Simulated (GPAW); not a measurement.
Crystal: TaN.

```
CELL_PARAMETERS angstrom
0.00000 2.49114 2.49114
2.49114 0.00000 2.49114
2.49114 2.49114 0.00000
ATOMIC_POSITIONS crystal
Ta 0.00000 0.00000 0.00000
N 0.25000 0.25000 0.25000
```

The cell comes from a database or a generator and needn't be the stable form of this composition.

Base run:

```yaml
Program: GPAW 26.7.0
Functional: PBE
Potentials_or_basis: GPAW PAW data sets (gpaw-data 1.2.1)
Cutoff: 600 eV
Basis: pw
k_mesh: 7 × 7 × 7
Occupations: fermi-dirac, width 0.05 eV
Spin: no spin polarisation
```

Its results: band gap on the k mesh none (metal or under the smearing width); pressure -29.4 GPa.

Problem. The run is repeated on the same cell with these changes: cutoff from 600 eV to 650 eV. What comes out?

Solution. Band gap on the k mesh none (metal or under the smearing width); pressure -27.5 GPa.

Caveats: the cutoff is short for stress and forces, so pressures can be off by a GPa or more; the pressure on the cell as given is tens of GPa (some runs); so large a pressure means that the cell lies far from this level's equilibrium, or that cutoff or potentials fall short (some runs).

Not every run made on this cell is shown here.

Run times: of two timed runs behind this (PBE single point; inputs of 2 atoms), the shorter took 7.6 s of wall time and the longer 9.6 s, on one thread of Arm Neoverse V1 or Arm Neoverse V2. The hosts were shared, so the times are rough.
